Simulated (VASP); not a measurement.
# Si3H3C in VASP: phonons with PBE

Aim: the phonons of Si3H3C with PBE.

All numbers are computed with VASP 6.6.1; they aren't measurements. Logs are shortened: lines on timing, memory, paths and dates and some standing lists are left out, and cuts for length are marked.

**1. Starting point**

The cell holds a slab with vacuum, 14 atoms: a = 3.840 Å, b = 3.840 Å, c = 23.635 Å, α = 90.00°, β = 90.00°, γ = 120.00°.

The cell was built by a generator and needn't be a form met in nature.

**2. Phonons, PBE**

File POSCAR:

```
Si3H3C
1.0
    3.8402969300      0.0000000000      0.0000000000
   -1.9201484600      3.3257947000      0.0000000000
    0.0000000000      0.0000000000     23.6350759500
  Si              C               H
     6     2     6
Direct
     0.0000000000000000    0.0000000000000000    0.3496654728192112
     0.6666666699999979    0.3333333300000021    0.3833438334653099
     0.6666666699999979    0.3333333300000021    0.4831581038971716
     0.3333333300000021    0.6666666699999979    0.5168418961028283
     0.3333333300000021    0.6666666699999979    0.6166561665346898
     0.0000000000000000    0.0000000000000000    0.6503345271807888
     0.0000000000000000    0.0000000000000000    0.7312124138168831
     0.0000000000000000    0.0000000000000000    0.2687875861831169
     0.3072868886673422    0.1536434443336711    0.7479598540671287
     0.8463565556663291    0.1536434443336711    0.7479598540671287
     0.8463565556663291    0.6927131113326579    0.7479598540671287
     0.1536434443336711    0.3072868886673422    0.2520401459328714
     0.6927131113326579    0.8463565556663291    0.2520401459328714
     0.1536434443336711    0.8463565556663291    0.2520401459328714
```

File INCAR.step1:

```
ALGO = Normal
EDIFF = 1E-8
EDIFFG = -0.002
ENCUT = 600
GGA = PE
IBRION = 2
ISIF = 2
ISMEAR = -1
KPAR = 4
LASPH = T
LCHARG = F
LREAL = F
LWAVE = F
NELM = 80
NSW = 40
PREC = Accurate
SIGMA = 0.05
```

File INCAR.step2:

```
ALGO = Normal
EDIFF = 1E-8
ENCUT = 600
GGA = PE
IBRION = 8
ISIF = 2
ISMEAR = -1
KPAR = 4
LASPH = T
LCHARG = F
LREAL = F
LWAVE = F
NELM = 80
NSW = 1
PREC = Accurate
SIGMA = 0.05
```

File KPOINTS:

```
k-points
0
Gamma
  6 6 1
```

Potentials or basis: VASP PAW PBE potentials, release 64 (Si, C, H).

Command:

```console
> cat potpaw_PBE.64/Si/POTCAR potpaw_PBE.64/C/POTCAR potpaw_PBE.64/H/POTCAR > POTCAR
> cp INCAR.step1 INCAR
> mpirun -np 4 vasp_std > vasp.out
> cp CONTCAR POSCAR
> cp INCAR.step2 INCAR
> mpirun -np 4 vasp_std > vasp.out
```

OUTCAR:

```text
EDIFF = 1E-8
   ENCUT = 600
   GGA = PE
   IBRION = 8
   ISIF = 2
   ISMEAR = -1
   LASPH = T
   LREAL = F
   NELM = 80
   NSW = 1
   PREC = Accurate

 ion  position               nearest neighbor table
   1  0.000  0.000  0.350-   8 1.91   2 2.36   2 2.36   2 2.36
   2  0.667  0.333  0.383-   1 2.36   1 2.36   1 2.36   3 2.36
   3  0.667  0.333  0.483-   4 2.36   4 2.36   4 2.36   2 2.36
   4  0.333  0.667  0.517-   3 2.36   3 2.36   3 2.36   5 2.36
   5  0.333  0.667  0.617-   6 2.36   6 2.36   6 2.36   4 2.36
   6  0.000  0.000  0.650-   7 1.91   5 2.36   5 2.36   5 2.36
   7  0.000  0.000  0.731-  10 1.10  11 1.10   9 1.10   6 1.91
   8  0.000  0.000  0.269-  14 1.10  12 1.10  13 1.10   1 1.91
   9  0.307  0.154  0.748-   7 1.10
  10  0.846  0.154  0.748-   7 1.10
  11  0.846  0.693  0.748-   7 1.10
  12  0.154  0.307  0.252-   8 1.10
[... 512 lines left out ...]
  5X    -0.085005   -0.000000   -0.000000    0.281940    0.000000    0.000000   -0.161454   -0.000000    0.000000    0.988330    0.000000    0.000000  -13.428929   -0.000000    0.000000   12.718012    0.000000   -0.000000   -0.271298   -0.000000    0.000000    0.079132    0.000000   -0.000000   -0.046894   -0.017345   -0.103992   -0.046894    0.017345    0.103992   -0.016851   -0.000000    0.000000   -0.002227   -0.000000   -0.000000   -0.003932   -0.000984    0.018900   -0.003932    0.000984   -0.018900
  5Y    -0.000000   -0.085005   -0.000000    0.000000    0.281940    0.000000   -0.000000   -0.161454    0.000000    0.000000    0.988330    0.000000   -0.000000  -13.428929    0.000000    0.000000   12.718012    0.000000   -0.000000   -0.271298    0.000000    0.000000    0.079132   -0.000000   -0.017345   -0.026865   -0.060040    0.017345   -0.026865   -0.060040   -0.000000   -0.056908    0.120080   -0.000000   -0.004500   -0.021823   -0.000984   -0.002795    0.010912    0.000984   -0.002795    0.010912
  5Z     0.000000   -0.000000    0.011835    0.000000    0.000000   -0.017469    0.000000    0.000000    0.599440    0.000000    0.000000    7.165085    0.000000    0.000000  -15.560275    0.000000    0.000000    6.659069    0.000000    0.000000    0.673790    0.000000    0.000000   -0.004859   -0.000155   -0.000090    0.158654    0.000155   -0.000090    0.158654    0.000000    0.000179    0.158654    0.000000    0.000227   -0.000860   -0.000197   -0.000113   -0.000860    0.000197   -0.000113   -0.000860
  6X     0.030490    0.000000    0.000000   -0.085780   -0.000000   -0.000000   -0.003204   -0.000000    0.000000   -0.348694   -0.000000   -0.000000   12.720296    0.000000   -0.000000  -14.761429   -0.000000    0.000000    2.382059    0.000000   -0.000000   -0.026184   -0.000000   -0.000000   -0.013206   -0.075016    1.285513   -0.013206    0.075016   -1.285513    0.116725   -0.000000   -0.000000    0.000402    0.000000    0.000000    0.000866    0.000268   -0.006639    0.000866   -0.000268    0.006639
  6Y     0.000000    0.030490    0.000000   -0.000000   -0.085780    0.000000   -0.000000   -0.003204    0.000000   -0.000000   -0.348694    0.000000    0.000000   12.720296    0.000000   -0.000000  -14.761429    0.000000    0.000000    2.382059    0.000000   -0.000000   -0.026184    0.000000   -0.075016    0.073415    0.742191    0.075016    0.073415    0.742191   -0.000000   -0.056517   -1.484383    0.000000    0.001020    0.007666    0.000268    0.000556   -0.003833   -0.000268    0.000556   -0.003833
[... 11 lines left out ...]
 10Y    -0.000734    0.001303    0.006745    0.000989   -0.002251   -0.004054   -0.000498    0.002609   -0.005789    0.001829   -0.013610   -0.011448    0.017252   -0.025901   -0.004008    0.076263    0.073555   -0.047677   -9.656279    9.426111    4.154751   -0.001429   -0.011097    0.013584    1.166796   -0.691754   -0.548068   10.701242  -10.051907   -4.638749   -2.306637    1.283711    1.093626    0.000258   -0.003389   -0.004698    0.007509    0.006431   -0.001804   -0.006561    0.006188   -0.002413
 10Z     0.004647   -0.002683    0.018008   -0.019546    0.011285   -0.006350    0.017611   -0.010168   -0.011507   -0.101030    0.058330   -0.001947    0.103670   -0.059854    0.153652   -1.284324    0.741505    0.926685   -8.639858    4.988224    6.514353   -0.000410    0.000237   -0.001549    0.959381   -0.539842   -0.398783    8.017156   -4.628707   -6.791469    0.947207   -0.560927   -0.398783   -0.001249   -0.009569   -0.002342    0.007662    0.005866   -0.002342   -0.010916    0.006302    0.002374
 11X     0.000879    0.000000   -0.000000   -0.001680   -0.000000    0.000000    0.002321    0.000000    0.000000   -0.012554   -0.000000    0.000000   -0.015940   -0.000000    0.000000    0.117586   -0.000000    0.000000    3.851056    0.000000   -0.000000   -0.011922   -0.000000   -0.000000   -0.033065    2.306984   -0.947832   -0.033065   -2.306984    0.947832   -3.873542   -0.000000    0.000000    0.002400    0.000000    0.000000    0.003763    0.000791    0.001671    0.003763   -0.000791   -0.001671
 11Y     0.000000    0.002574   -0.013491   -0.000000   -0.003963    0.008108    0.000000    0.003472    0.011579   -0.000000   -0.016779    0.022895   -0.000000   -0.055783    0.008016   -0.000000   -0.058536    0.095354    0.000000   26.151278   -8.309503   -0.000000   -0.008623   -0.027169   -0.025914    1.283109   -0.545558    0.025914    1.283109   -0.545558   -0.000000  -28.587001    9.277497    0.000000    0.017552    0.004826   -0.012130   -0.005205    0.006502    0.012130   -0.005205    0.006502
 11Z     0.000000    0.005366    0.018008   -0.000000   -0.022570   -0.006350    0.000000    0.020335   -0.011507   -0.000000   -0.116659   -0.001947    0.000000    0.119708    0.153652   -0.000000   -1.483010    0.926685   -0.000000   -9.976448    6.514353   -0.000000   -0.000474   -0.001549    0.012174    1.100769   -0.398783   -0.012174    1.100769   -0.398783    0.000000    9.257414   -6.791469   -0.000000   -0.012604    0.002374    0.008912    0.003702   -0.002342   -0.008912    0.003702   -0.002342
 12X     0.117586   -0.000000    0.000000   -0.015940   -0.000000    0.000000   -0.012554   -0.000000    0.000000    0.002321    0.000000    0.000000   -0.001680   -0.000000    0.000000    0.000879    0.000000   -0.000000   -0.011922   -0.000000   -0.000000    3.851056    0.000000   -0.000000    0.003763    0.000791    0.001671    0.003763   -0.000791   -0.001671    0.002400    0.000000    0.000000   -3.873542   -0.000000    0.000000   -0.033065    2.306984   -0.947832   -0.033065   -2.306984    0.947832
 12Y    -0.000000   -0.058536    0.095354   -0.000000   -0.055783    0.008016   -0.000000   -0.016779    0.022895    0.000000    0.003472    0.011579   -0.000000   -0.003963    0.008108    0.000000    0.002574   -0.013491   -0.000000   -0.008623   -0.027169    0.000000   26.151278   -8.309503   -0.012130   -0.005205    0.006502    0.012130   -0.005205    0.006502    0.000000    0.017552    0.004826   -0.000000  -28.587001    9.277497   -0.025914    1.283109   -0.545558    0.025914    1.283109   -0.545558
 12Z    -0.000000   -1.483010    0.926685    0.000000    0.119708    0.153652   -0.000000   -0.116659   -0.001947    0.000000    0.020335   -0.011507   -0.000000   -0.022570   -0.006350    0.000000    0.005366    0.018008   -0.000000   -0.000474   -0.001549   -0.000000   -9.976448    6.514353    0.008912    0.003702   -0.002342   -0.008912    0.003702   -0.002342   -0.000000   -0.012604    0.002374    0.000000    9.257414   -6.791469    0.012174    1.100769   -0.398783   -0.012174    1.100769   -0.398783
 13X    -0.014505   -0.076263   -0.082579   -0.045822   -0.017252   -0.006942   -0.015723   -0.001829   -0.019828    0.003184    0.000498   -0.010027   -0.003392   -0.000989   -0.007022    0.002150    0.000734    0.011683   -0.009447    0.001429    0.023529   20.576223    9.656279    7.196240    0.013764    0.006561   -0.004179   -0.007873    0.005412   -0.006466    0.001947   -0.013179   -0.004795   -0.033667   -0.026261   -0.001449  -22.408636  -10.701242   -8.034548    1.941798    1.166102    0.946383
 13Y    -0.076263    0.073555   -0.047677   -0.017252   -0.025901   -0.004008   -0.001829   -0.013610   -0.011448    0.000498    0.002609   -0.005789   -0.000989   -0.002251   -0.004054    0.000734    0.001303    0.006745    0.001429   -0.011097    0.013584    9.656279    9.426111    4.154751    0.006561    0.006188   -0.002413   -0.007509    0.006431   -0.001804   -0.000258   -0.003389   -0.004698    2.306637    1.283711    1.093626  -10.701242  -10.051907   -4.638749   -1.166796   -0.691754   -0.548068
 13Z     1.284324    0.741505    0.926685   -0.103670   -0.059854    0.153652    0.101030    0.058330   -0.001947   -0.017611   -0.010168   -0.011507    0.019546    0.011285   -0.006350   -0.004647   -0.002683    0.018008    0.000410    0.000237   -0.001549    8.639858    4.988224    6.514353    0.010916    0.006302    0.002374   -0.007662    0.005866   -0.002342    0.001249   -0.009569   -0.002342   -0.947207   -0.560927   -0.398783   -8.017156   -4.628707   -6.791469   -0.959381   -0.539842   -0.398783
 14X    -0.014505    0.076263    0.082579   -0.045822    0.017252    0.006942   -0.015723    0.001829    0.019828    0.003184   -0.000498    0.010027   -0.003392    0.000989    0.007022    0.002150   -0.000734   -0.011683   -0.009447   -0.001429   -0.023529   20.576222   -9.656279   -7.196240   -0.007873   -0.005412    0.006466    0.013764   -0.006561    0.004179    0.001947    0.013179    0.004795   -0.033667    0.026261    0.001449    1.941798   -1.166102   -0.946383  -22.408636   10.701242    8.034548
 14Y     0.076263    0.073555   -0.047677    0.017252   -0.025901   -0.004008    0.001829   -0.013610   -0.011448   -0.000498    0.002609   -0.005789    0.000989   -0.002251   -0.004054   -0.000734    0.001303    0.006745   -0.001429   -0.011097    0.013584   -9.656279    9.426111    4.154751    0.007509    0.006431   -0.001804   -0.006561    0.006188   -0.002413    0.000258   -0.003389   -0.004698   -2.306637    1.283711    1.093626    1.166796   -0.691754   -0.548068   10.701242  -10.051907   -4.638749
 14Z    -1.284324    0.741505    0.926685    0.103670   -0.059854    0.153652   -0.101030    0.058330   -0.001947    0.017611   -0.010168   -0.011507   -0.019546    0.011285   -0.006350    0.004647   -0.002683    0.018008   -0.000410    0.000237   -0.001549   -8.639858    4.988224    6.514353    0.007662    0.005866   -0.002342   -0.010916    0.006302    0.002374   -0.001249   -0.009569   -0.002342    0.947207   -0.560927   -0.398783    0.959381   -0.539842   -0.398783    8.017156   -4.628707   -6.791469

 Eigenvectors and eigenvalues of the dynamical matrix
   1 f  =   92.427772 THz   580.740818 2PiTHz 3083.058607 cm-1   382.250378 meV
   2 f  =   92.427772 THz   580.740817 2PiTHz 3083.058605 cm-1   382.250377 meV
   3 f  =   92.408431 THz   580.619297 2PiTHz 3082.413474 cm-1   382.170391 meV
   4 f  =   92.408431 THz   580.619297 2PiTHz 3082.413472 cm-1   382.170391 meV
   5 f  =   90.271520 THz   567.192687 2PiTHz 3011.133782 cm-1   373.332840 meV
   6 f  =   90.162429 THz   566.507250 2PiTHz 3007.494912 cm-1   372.881678 meV
[... 29 lines left out ...]
  36 f  =    1.995956 THz    12.540963 2PiTHz   66.577936 cm-1     8.254608 meV
  37 f  =    1.995956 THz    12.540963 2PiTHz   66.577936 cm-1     8.254608 meV
  38 f/i=    0.000749 THz     0.004704 2PiTHz    0.024974 cm-1     0.003096 meV
  39 f/i=    0.002918 THz     0.018333 2PiTHz    0.097327 cm-1     0.012067 meV
  40 f/i=    0.002918 THz     0.018333 2PiTHz    0.097327 cm-1     0.012067 meV
  41 f/i=    6.161384 THz    38.713118 2PiTHz  205.521652 cm-1    25.481426 meV
  42 f/i=    6.161683 THz    38.714996 2PiTHz  205.531623 cm-1    25.482662 meV

 ELASTIC MODULI CONTR FROM IONIC RELAXATION (kBar)
 Direction    XX          YY          ZZ          XY          YZ          ZX
 --------------------------------------------------------------------------------
 XX        -512.9186    -65.5327   -139.2821     -0.0000   -160.3237     -0.0000
 YY         -65.5327   -512.9186   -139.2821     -0.0000    160.3237      0.0000
 ZZ        -139.2821   -139.2821  -1393.3247     -0.0000     -0.0000     -0.0000
 XY          -0.0000     -0.0000     -0.0000   -223.6929      0.0000   -167.5555
 YZ        -160.3237    160.3237     -0.0000      0.0000   -382.0335     -0.0000
 ZX          -0.0000      0.0000     -0.0000   -167.5555     -0.0000   -423.0474
 --------------------------------------------------------------------------------
```

It took 19 min on 4 MPI ranks of Intel Xeon 6975P-C (Granite Rapids), shared host; peak memory 1 GiB.

What came out:

| Quantity | Value |
| --- | --- |
| Highest phonon frequency at Γ, LO-TO splitting left out | 3083 cm⁻¹ |
| Most unstable mode | 206i cm⁻¹ |

Phonon frequencies in cm⁻¹ (negative: imaginary):
| q point | frequencies |
| --- | --- |
| (0.000, 0.000, 0.000) | -206 -206 0 0 0 67 67 101 101 118 118 118 118 139 270 367 460 487 487 490 490 500 503 503 665 665 731 731 734 734 1247 1248 1412 1412 1413 1413 3007 3011 3082 3082 3083 3083 |

Caveat: some modes are imaginary.
